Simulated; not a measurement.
**YbS (rocksalt): zero-pressure volume and bulk modulus with r²SCAN + rVV10**

Aim: take the cell of YbS (rocksalt) to zero pressure with r²SCAN + rVV10, then fit an equation of state.

Program: an electronic-structure code. Level of theory: DFT r²SCAN + rVV10, scalar-relativistic, plane waves, PAW. These are calculated values, not measurements.

1 further run of the same task is left out (set aside as unsound or not needed).

**Measured values to compare with.**

A printed reference work, data compilation, original work of 1971 reports, for a bulk crystal of YbS: lattice constant a 5.692 Å.

How close the calculation comes is told below.

## Step 1: The structure to begin with

The structure is cubic, space group Fm-3m (No. 225). The conventional cell has a = 5.677 Å, b = 5.677 Å, c = 5.677 Å, α = 90.00°, β = 90.00°, γ = 90.00°. Yb (site symmetry m-3m) is surrounded by 6 S at 2.84 Å. S (site symmetry m-3m) has 6 Yb at 2.84 Å as nearest neighbours.

As a file:

```
CELL_PARAMETERS angstrom
0.00000 2.83850 2.83850
2.83850 0.00000 2.83850
2.83850 2.83850 0.00000
ATOMIC_POSITIONS crystal
Yb 0.50000 0.50000 0.50000
S 0.00000 0.00000 0.00000
```

At PBE, an earlier run found -2.80 GPa for this cell of 22.870 Å³/atom (8×8×8 mesh), a metal on this mesh.

## Step 2: At the given cell

File input.yaml:

```yaml
crystal:
  lattice:
    - [0.0, 2.838498843, 2.838498843]
    - [2.838498843, 0.0, 2.838498843]
    - [2.838498843, 2.838498843, 0.0]
  atoms:
    - { symbol: Yb, position: [0.5, 0.5, 0.5] }
    - { symbol: S, position: [0.0, 0.0, 0.0] }
basis:
  ecutwfc: 500
  ecutrho_ratio: 4
kpoints:
  mp_grid: { grid: [8, 8, 8] }
hamiltonian:
  xc: r2scan
  dispersion: rvv10
scf:
  occupations: { method: gaussian, width: 0.05 }
output:
  forces: true
  stress: true
  eigenvalues: true
```

Run with:

```sh
$ dft run input.yaml --threads 4 --pin off --max-ram 6144MiB --backend cpu --events-out ev --progress --plain --runs-dir out
```

Standard output, shortened:

```text
Warning: RAYON_NUM_THREADS=4 ignored (pool sized by the plan → 4); use --threads N
[...]
Pseudopotentials: kind: paw
Pseudopotential: Yb, paw, valence charge 24, recommended cutoff 500 eV (meta_gga), Yb.paw
Pseudopotential: S, paw, valence charge 6, recommended cutoff 500 eV (meta_gga), S.paw
Functional definition: r2SCAN+rVV10
[...]
Crystal: 2 atoms, lattice volume = 45.740 Å³
Basis set: ecut = 500 eV, 1211 PW (Γ), exchange–correlation on 120×120×120 points (64 copies of the dense FFT grid, shifted against one another)
Bands: 19, of which v1, the nominal top of the filled ones, is band 15 counted from 1 (14 counted from 0)
Symmetry: 48 space group operations
Space group: Fm-3m (ITA 225), of the structure as read, at distance tolerance 3.6e-5 Å
k-points: 29 of 512
[...]
rVV10 density: all electrons in the spheres
[...]
SCF iter   1: F=—  HF=-14713.266689 eV  |F-HF|=—  |Δ(HF+E_count)|=         —  Δρ=3.12e-2  dr2=3.84e-1  dr2_τ=6.70e-3  ethr=1.77e-3  ⟨swp⟩=5.3  Hψ=2479  notcnv=0
[...]
SCF iter  10: F=-14713.216826 eV  HF=-14713.216826 eV  |F-HF|=6.71e-10  |Δ(HF+E_count)|=   2.67e-7  Δρ=9.79e-7  dr2=4.30e-10  dr2_τ=2.64e-10  ethr=3.33e-10  ⟨swp⟩=8.6  Hψ=3636  notcnv=0
[...]
SCF converged after 10 iterations
Free energy (F): -14713.216826 eV
[...]
E sigma→0 (E₀):  -14713.216080 eV
Entropy (-TS):   -0.001492 eV (-0.746 meV/atom)
Fermi energy:    12.081551 eV
[...]
--- Forces (eV/Å), atoms counted from 1 ---
  atom   1  Yb     0.00000000    -0.00000000     0.00000000
  atom   2  S     -0.00000000     0.00000000     0.00000000
[...]
--- Stress (GPa, compression-positive) ---
       -4.906513      -0.000000      -0.000000
       -0.000000      -4.906513      -0.000000
       -0.000000       0.000000      -4.906513
  P = ⅓ Tr σ = -4.9065 GPa (-49.065 kbar)
--- Band table (eV; the first three rows and the last of 29) ---
  k-point 0: bands = ["-41.0305", "-12.7790", "-12.7790", "-12.7790", "-2.8331", "8.9322", "8.9322", "8.9322", "11.8023", "11.8946", "11.8946", "11.8946", "12.1292", "12.1292", "12.1292", "13.5311", "13.8604", "13.8604", "13.8604", "14.8639", "14.8639", "20.5725", "25.9915"]
[...]
```

Wall time 1.9 s (4 threads of Arm Neoverse V2, shared host); peak memory 0.47 GiB.

Result: volume 22.870 Å³/atom, pressure -4.91 GPa, a metal on this mesh.

## Step 3: Stepping to 22.122 Å³/atom

input.yaml, as its differences from that of step 2:

```diff
@@ -2,5 +2,5 @@
   lattice:
-    - [0.0, 2.838498843, 2.838498843]
-    - [2.838498843, 0.0, 2.838498843]
-    - [2.838498843, 2.838498843, 0.0]
+    - [0.0, 2.8072059437, 2.8072059437]
+    - [2.8072059437, 0.0, 2.8072059437]
+    - [2.8072059437, 2.8072059437, 0.0]
   atoms:
```

Run with:

```sh
$ dft run input.yaml --threads 4 --pin off --max-ram 6144MiB --backend cpu --events-out ev --progress --plain --runs-dir out
```

Standard output, shortened:

```text
Warning: RAYON_NUM_THREADS=4 ignored (pool sized by the plan → 4); use --threads N
[...]
Pseudopotentials: kind: paw
Pseudopotential: Yb, paw, valence charge 24, recommended cutoff 500 eV (meta_gga), Yb.paw
Pseudopotential: S, paw, valence charge 6, recommended cutoff 500 eV (meta_gga), S.paw
Functional definition: r2SCAN+rVV10
[...]
Crystal: 2 atoms, lattice volume = 44.244 Å³
Basis set: ecut = 500 eV, 1139 PW (Γ), exchange–correlation on 120×120×120 points (64 copies of the dense FFT grid, shifted against one another)
Bands: 19, of which v1, the nominal top of the filled ones, is band 15 counted from 1 (14 counted from 0)
Symmetry: 48 space group operations
Space group: Fm-3m (ITA 225), of the structure as read, at distance tolerance 3.5e-5 Å
k-points: 29 of 512
[...]
rVV10 density: all electrons in the spheres
[...]
SCF iter   1: F=—  HF=-14713.299569 eV  |F-HF|=—  |Δ(HF+E_count)|=         —  Δρ=3.15e-2  dr2=3.76e-1  dr2_τ=7.64e-3  ethr=1.77e-3  ⟨swp⟩=5.3  Hψ=2665  notcnv=0
[...]
SCF iter  10: F=-14713.254643 eV  HF=-14713.254643 eV  |F-HF|=3.28e-9  |Δ(HF+E_count)|=   1.10e-7  Δρ=4.20e-6  dr2=5.96e-9  dr2_τ=2.66e-9  ethr=3.33e-10  ⟨swp⟩=10.2  Hψ=3824  notcnv=0
[...]
SCF converged after 10 iterations
Free energy (F): -14713.254643 eV
[...]
E sigma→0 (E₀):  -14713.253962 eV
Entropy (-TS):   -0.001360 eV (-0.680 meV/atom)
Fermi energy:    12.527563 eV
[...]
--- Forces (eV/Å), atoms counted from 1 ---
  atom   1  Yb     0.00000000    -0.00000000     0.00000000
  atom   2  S     -0.00000000     0.00000000     0.00000000
[...]
--- Stress (GPa, compression-positive) ---
       -3.136681       0.000000       0.000000
       -0.000000      -3.136681       0.000000
       -0.000000      -0.000000      -3.136681
  P = ⅓ Tr σ = -3.1367 GPa (-31.367 kbar)
--- Band table (eV; the first three rows and the last of 29) ---
[... band rows left out ...]
[...]
```

Run time: 2 s. Hardware: 4 threads of Arm Neoverse V2, shared host; peak memory 0.47 GiB.

Result: volume 22.122 Å³/atom, pressure -3.14 GPa, no gap.

## Step 4: Stepping to 21.065 Å³/atom

input.yaml, as its differences from that of step 3:

```diff
@@ -2,5 +2,5 @@
   lattice:
-    - [0.0, 2.8072059437, 2.8072059437]
-    - [2.8072059437, 0.0, 2.8072059437]
-    - [2.8072059437, 2.8072059437, 0.0]
+    - [0.0, 2.7617857669, 2.7617857669]
+    - [2.7617857669, 0.0, 2.7617857669]
+    - [2.7617857669, 2.7617857669, 0.0]
   atoms:
```

Run with:

```sh
$ dft run input.yaml --threads 4 --pin off --max-ram 6144MiB --backend cpu --events-out ev --progress --plain --runs-dir out
```

Standard output, shortened:

```text
Warning: RAYON_NUM_THREADS=4 ignored (pool sized by the plan → 4); use --threads N
[...]
Pseudopotentials: kind: paw
Pseudopotential: Yb, paw, valence charge 24, recommended cutoff 500 eV (meta_gga), Yb.paw
Pseudopotential: S, paw, valence charge 6, recommended cutoff 500 eV (meta_gga), S.paw
Functional definition: r2SCAN+rVV10
[...]
Crystal: 2 atoms, lattice volume = 42.131 Å³
Basis set: ecut = 500 eV, 1067 PW (Γ), exchange–correlation on 120×120×120 points (64 copies of the dense FFT grid, shifted against one another)
Bands: 19, of which v1, the nominal top of the filled ones, is band 15 counted from 1 (14 counted from 0)
Symmetry: 48 space group operations
Space group: Fm-3m (ITA 225), of the structure as read, at distance tolerance 3.5e-5 Å
k-points: 29 of 512
[...]
rVV10 density: all electrons in the spheres
[...]
SCF iter   1: F=—  HF=-14713.312885 eV  |F-HF|=—  |Δ(HF+E_count)|=         —  Δρ=3.30e-2  dr2=3.92e-1  dr2_τ=1.01e-2  ethr=1.77e-3  ⟨swp⟩=5.3  Hψ=2736  notcnv=0
[...]
SCF iter  10: F=-14713.276163 eV  HF=-14713.276163 eV  |F-HF|=5.83e-8  |Δ(HF+E_count)|=   3.18e-7  Δρ=6.82e-6  dr2=1.83e-8  dr2_τ=1.50e-9  ethr=3.33e-10  ⟨swp⟩=10.9  Hψ=4012  notcnv=0
[...]
SCF converged after 10 iterations
Free energy (F): -14713.276163 eV
[...]
E sigma→0 (E₀):  -14713.275548 eV
Entropy (-TS):   -0.001230 eV (-0.615 meV/atom)
Fermi energy:    13.209106 eV
[...]
--- Forces (eV/Å), atoms counted from 1 ---
  atom   1  Yb     0.00000000    -0.00000000    -0.00000000
  atom   2  S     -0.00000000    -0.00000000     0.00000000
[...]
--- Stress (GPa, compression-positive) ---
        0.012994      -0.000000      -0.000000
        0.000000       0.012994      -0.000000
       -0.000000      -0.000000       0.012994
  P = ⅓ Tr σ = 0.0130 GPa (0.130 kbar)
--- Band table (eV; the first three rows and the last of 29) ---
[... band rows left out ...]
[...]
```

Wall time 1.9 s (4 threads of Arm Neoverse V2, shared host); peak memory 0.47 GiB.

Result: volume 21.065 Å³/atom, pressure 0.01 GPa, a metal on this mesh.

## Step 5: Volume × 0.98 of the new zero

input.yaml, as its differences from that of step 4:

```diff
@@ -2,5 +2,5 @@
   lattice:
-    - [0.0, 2.7617857669, 2.7617857669]
-    - [2.7617857669, 0.0, 2.7617857669]
-    - [2.7617857669, 2.7617857669, 0.0]
+    - [0.0, 2.7432497335, 2.7432497335]
+    - [2.7432497335, 0.0, 2.7432497335]
+    - [2.7432497335, 2.7432497335, 0.0]
   atoms:
```

Run with:

```sh
$ dft run input.yaml --threads 4 --pin off --max-ram 6144MiB --backend cpu --events-out ev --progress --plain --runs-dir out
```

Standard output, shortened:

```text
Warning: RAYON_NUM_THREADS=4 ignored (pool sized by the plan → 4); use --threads N
[...]
Pseudopotentials: kind: paw
Pseudopotential: Yb, paw, valence charge 24, recommended cutoff 500 eV (meta_gga), Yb.paw
Pseudopotential: S, paw, valence charge 6, recommended cutoff 500 eV (meta_gga), S.paw
Functional definition: r2SCAN+rVV10
[...]
Crystal: 2 atoms, lattice volume = 41.288 Å³
Basis set: ecut = 500 eV, 1067 PW (Γ), exchange–correlation on 120×120×120 points (64 copies of the dense FFT grid, shifted against one another)
Bands: 19, of which v1, the nominal top of the filled ones, is band 15 counted from 1 (14 counted from 0)
Symmetry: 48 space group operations
Space group: Fm-3m (ITA 225), of the structure as read, at distance tolerance 3.5e-5 Å
k-points: 29 of 512
[...]
rVV10 density: all electrons in the spheres
[...]
SCF iter  10: F=-14713.272207 eV  HF=-14713.272207 eV  |F-HF|=1.35e-9  |Δ(HF+E_count)|=   9.75e-8  Δρ=5.92e-7  dr2=7.48e-11  dr2_τ=2.24e-10  ethr=3.33e-10  ⟨swp⟩=3.6  Hψ=2480  notcnv=0
[...]
SCF converged after 10 iterations
Free energy (F): -14713.272207 eV
[...]
E sigma→0 (E₀):  -14713.271613 eV
Entropy (-TS):   -0.001187 eV (-0.594 meV/atom)
Fermi energy:    13.499354 eV
[...]
--- Forces (eV/Å), atoms counted from 1 ---
  atom   1  Yb     0.00000000     0.00000000     0.00000000
  atom   2  S     -0.00000000     0.00000000     0.00000000
[...]
--- Stress (GPa, compression-positive) ---
        1.521028      -0.000000       0.000000
        0.000000       1.521028      -0.000000
       -0.000000      -0.000000       1.521028
  P = ⅓ Tr σ = 1.5210 GPa (15.210 kbar)
--- Band table (eV; the first three rows and the last of 29) ---
  k-point 0: bands = ["-39.5109", "-11.2216", "-11.2216", "-11.2216", "-1.7305", "10.3695", "10.3695", "10.3695", "13.1534", "13.2680", "13.2680", "13.2680", "13.5876", "13.5876", "13.5876", "15.1951", "15.1951", "15.1951", "15.7618"]
[...]
```

It took 1.7 s on 4 threads of Arm Neoverse V2, shared host; peak memory 0.47 GiB.

Read off: volume 20.644 Å³/atom, pressure 1.52 GPa, a metal on this mesh.

## Step 6: Volume × 1.02 of the new zero

input.yaml, as its differences from that of step 5:

```diff
@@ -2,5 +2,5 @@
   lattice:
-    - [0.0, 2.7432497335, 2.7432497335]
-    - [2.7432497335, 0.0, 2.7432497335]
-    - [2.7432497335, 2.7432497335, 0.0]
+    - [0.0, 2.7800762719, 2.7800762719]
+    - [2.7800762719, 0.0, 2.7800762719]
+    - [2.7800762719, 2.7800762719, 0.0]
   atoms:
```

Run with:

```sh
$ dft run input.yaml --threads 4 --pin off --max-ram 6144MiB --backend cpu --events-out ev --progress --plain --runs-dir out
```

Standard output, shortened:

```text
Warning: RAYON_NUM_THREADS=4 ignored (pool sized by the plan → 4); use --threads N
[...]
Pseudopotentials: kind: paw
Pseudopotential: Yb, paw, valence charge 24, recommended cutoff 500 eV (meta_gga), Yb.paw
Pseudopotential: S, paw, valence charge 6, recommended cutoff 500 eV (meta_gga), S.paw
Functional definition: r2SCAN+rVV10
[...]
Crystal: 2 atoms, lattice volume = 42.973 Å³
Basis set: ecut = 500 eV, 1067 PW (Γ), exchange–correlation on 120×120×120 points (64 copies of the dense FFT grid, shifted against one another)
Bands: 19, of which v1, the nominal top of the filled ones, is band 15 counted from 1 (14 counted from 0)
Symmetry: 48 space group operations
Space group: Fm-3m (ITA 225), of the structure as read, at distance tolerance 3.5e-5 Å
k-points: 29 of 512
[...]
rVV10 density: all electrons in the spheres
[...]
SCF iter   1: F=—  HF=-14713.313043 eV  |F-HF|=—  |Δ(HF+E_count)|=         —  Δρ=3.23e-2  dr2=3.83e-1  dr2_τ=8.95e-3  ethr=1.77e-3  ⟨swp⟩=5.4  Hψ=2719  notcnv=0
[...]
SCF iter  10: F=-14713.272596 eV  HF=-14713.272596 eV  |F-HF|=3.90e-8  |Δ(HF+E_count)|=   1.41e-7  Δρ=7.93e-6  dr2=2.41e-8  dr2_τ=3.53e-10  ethr=3.33e-10  ⟨swp⟩=10.3  Hψ=4007  notcnv=0
[...]
SCF converged after 10 iterations
Free energy (F): -14713.272596 eV
[...]
E sigma→0 (E₀):  -14713.271958 eV
Entropy (-TS):   -0.001277 eV (-0.638 meV/atom)
Fermi energy:    12.929743 eV
[...]
--- Forces (eV/Å), atoms counted from 1 ---
  atom   1  Yb     0.00000000    -0.00000000    -0.00000000
  atom   2  S     -0.00000000     0.00000000     0.00000000
[...]
--- Stress (GPa, compression-positive) ---
       -1.344002       0.000000       0.000000
        0.000000      -1.344002       0.000000
       -0.000000       0.000000      -1.344002
  P = ⅓ Tr σ = -1.3440 GPa (-13.440 kbar)
--- Band table (eV; the first three rows and the last of 29) ---
[... band rows left out ...]
[...]
```

Run time: 1.9 s. Hardware: 4 threads of Arm Neoverse V2, shared host; peak memory 0.48 GiB.

In short: volume 21.487 Å³/atom, pressure -1.34 GPa, a metal on this mesh.

## Step 7: Volume × 0.96 of the new zero

input.yaml, as its differences from that of step 6:

```diff
@@ -2,5 +2,5 @@
   lattice:
-    - [0.0, 2.7800762719, 2.7800762719]
-    - [2.7800762719, 0.0, 2.7800762719]
-    - [2.7800762719, 2.7800762719, 0.0]
+    - [0.0, 2.724459762, 2.724459762]
+    - [2.724459762, 0.0, 2.724459762]
+    - [2.724459762, 2.724459762, 0.0]
   atoms:
```

Run with:

```sh
$ dft run input.yaml --threads 4 --pin off --max-ram 6144MiB --backend cpu --events-out ev --progress --plain --runs-dir out
```

Standard output, shortened:

```text
Warning: RAYON_NUM_THREADS=4 ignored (pool sized by the plan → 4); use --threads N
[...]
Pseudopotentials: kind: paw
Pseudopotential: Yb, paw, valence charge 24, recommended cutoff 500 eV (meta_gga), Yb.paw
Pseudopotential: S, paw, valence charge 6, recommended cutoff 500 eV (meta_gga), S.paw
Functional definition: r2SCAN+rVV10
[...]
Crystal: 2 atoms, lattice volume = 40.446 Å³
Basis set: ecut = 500 eV, 965 PW (Γ), exchange–correlation on 120×120×120 points (64 copies of the dense FFT grid, shifted against one another)
Bands: 19, of which v1, the nominal top of the filled ones, is band 15 counted from 1 (14 counted from 0)
Symmetry: 48 space group operations
Space group: Fm-3m (ITA 225), of the structure as read, at distance tolerance 3.4e-5 Å
k-points: 29 of 512
[...]
rVV10 density: all electrons in the spheres
[...]
SCF iter  10: F=-14713.259873 eV  HF=-14713.259873 eV  |F-HF|=2.91e-9  |Δ(HF+E_count)|=   3.50e-8  Δρ=1.15e-6  dr2=5.64e-10  dr2_τ=2.22e-10  ethr=3.33e-10  ⟨swp⟩=4.4  Hψ=2001  notcnv=0
[...]
SCF converged after 10 iterations
Free energy (F): -14713.259873 eV
[...]
E sigma→0 (E₀):  -14713.259300 eV
Entropy (-TS):   -0.001147 eV (-0.573 meV/atom)
Fermi energy:    13.800950 eV
[...]
--- Forces (eV/Å), atoms counted from 1 ---
  atom   1  Yb     0.00000000    -0.00000000    -0.00000000
  atom   2  S     -0.00000000     0.00000000    -0.00000000
[...]
--- Stress (GPa, compression-positive) ---
        3.199673       0.000000      -0.000000
        0.000000       3.199673      -0.000000
        0.000000       0.000000       3.199673
  P = ⅓ Tr σ = 3.1997 GPa (31.997 kbar)
--- Band table (eV; the first three rows and the last of 29) ---
  k-point 0: bands = ["-39.1900", "-10.8927", "-10.8927", "-10.8927", "-1.4940", "10.6765", "10.6765", "10.6765", "13.4389", "13.5585", "13.5585", "13.5585", "13.8992", "13.8992", "13.8992", "15.4770", "15.4770", "15.4770", "16.2422"]
[...]
```

It took 1.7 s on 4 threads of Arm Neoverse V2, shared host; peak memory 0.46 GiB.

Read off: volume 20.223 Å³/atom, pressure 3.20 GPa, a metal on this mesh.

## Step 8: Volume × 1.04 of the new zero

input.yaml, as its differences from that of step 7:

```diff
@@ -2,5 +2,5 @@
   lattice:
-    - [0.0, 2.724459762, 2.724459762]
-    - [2.724459762, 0.0, 2.724459762]
-    - [2.724459762, 2.724459762, 0.0]
+    - [0.0, 2.7981292211, 2.7981292211]
+    - [2.7981292211, 0.0, 2.7981292211]
+    - [2.7981292211, 2.7981292211, 0.0]
   atoms:
```

Run with:

```sh
$ dft run input.yaml --threads 4 --pin off --max-ram 6144MiB --backend cpu --events-out ev --progress --plain --runs-dir out
```

Standard output, shortened:

```text
Warning: RAYON_NUM_THREADS=4 ignored (pool sized by the plan → 4); use --threads N
[...]
Pseudopotentials: kind: paw
Pseudopotential: Yb, paw, valence charge 24, recommended cutoff 500 eV (meta_gga), Yb.paw
Pseudopotential: S, paw, valence charge 6, recommended cutoff 500 eV (meta_gga), S.paw
Functional definition: r2SCAN+rVV10
[...]
Crystal: 2 atoms, lattice volume = 43.816 Å³
Basis set: ecut = 500 eV, 1139 PW (Γ), exchange–correlation on 120×120×120 points (64 copies of the dense FFT grid, shifted against one another)
Bands: 19, of which v1, the nominal top of the filled ones, is band 15 counted from 1 (14 counted from 0)
Symmetry: 48 space group operations
Space group: Fm-3m (ITA 225), of the structure as read, at distance tolerance 3.5e-5 Å
k-points: 29 of 512
[...]
rVV10 density: all electrons in the spheres
[...]
SCF iter   1: F=—  HF=-14713.305732 eV  |F-HF|=—  |Δ(HF+E_count)|=         —  Δρ=3.17e-2  dr2=3.76e-1  dr2_τ=8.02e-3  ethr=1.77e-3  ⟨swp⟩=5.4  Hψ=2697  notcnv=0
[...]
SCF iter  10: F=-14713.262263 eV  HF=-14713.262263 eV  |F-HF|=4.17e-9  |Δ(HF+E_count)|=   9.15e-8  Δρ=5.26e-6  dr2=8.11e-9  dr2_τ=5.84e-9  ethr=3.33e-10  ⟨swp⟩=4.6  Hψ=2848  notcnv=0
[...]
SCF converged after 10 iterations
Free energy (F): -14713.262263 eV
[...]
E sigma→0 (E₀):  -14713.261598 eV
Entropy (-TS):   -0.001330 eV (-0.665 meV/atom)
Fermi energy:    12.660586 eV
[...]
--- Forces (eV/Å), atoms counted from 1 ---
  atom   1  Yb     0.00000000    -0.00000000    -0.00000000
  atom   2  S     -0.00000000     0.00000000    -0.00000000
[...]
--- Stress (GPa, compression-positive) ---
       -2.565182      -0.000000       0.000000
        0.000000      -2.565182       0.000000
       -0.000000      -0.000000      -2.565182
  P = ⅓ Tr σ = -2.5652 GPa (-25.652 kbar)
--- Band table (eV; the first three rows and the last of 29) ---
[... band rows left out ...]
[...]
```

Wall time 2 s (4 threads of Arm Neoverse V2, shared host); peak memory 0.47 GiB.

Read off: volume 21.908 Å³/atom, pressure -2.57 GPa, no gap.

## Step 9: Energy and pressure against volume

Energies have the smearing extrapolated to zero and count from the lowest point.

```csv
volume (Å³/atom),energy (meV/atom),pressure (GPa)
20.223,8.12,3.20
20.644,1.97,1.52
21.065,0.00,0.01
21.487,1.80,-1.34
21.908,6.98,-2.57
```

volume (Å³/atom), energy (meV/atom) and a bar:
```
    20.22        8.1 ##############################
    20.64        2.0 #######
    21.07        0.0 
    21.49        1.8 #######
    21.91        7.0 ##########################
```

## Step 10: Outcome

| quantity | value |
| --- | --- |
| V0 | 21.068 Å³/atom |
| B0 | 71 GPa |
| gap on the mesh | none (metal) |
| time in all | 13 s |

What this shows: r²SCAN + rVV10 puts the minimum at 21.07 Å³/atom, -7.9 % from the cell given, which stood at -2.8 GPa under PBE, with a bulk modulus of 71 GPa. Measured lattice constant a of YbS: 5.692 Å (a printed reference work, data compilation, original work of 1971). This calculation gives 5.524 Å (-3.0 %). The calculation is for 0 K without zero-point motion. Spin polarisation wasn't allowed in this run. Without a U the filled Yb 4f bands lie too high, so the metal holds for this level alone. Spin–orbit coupling is left out, though the cell holds Yb; it splits the 4f levels.
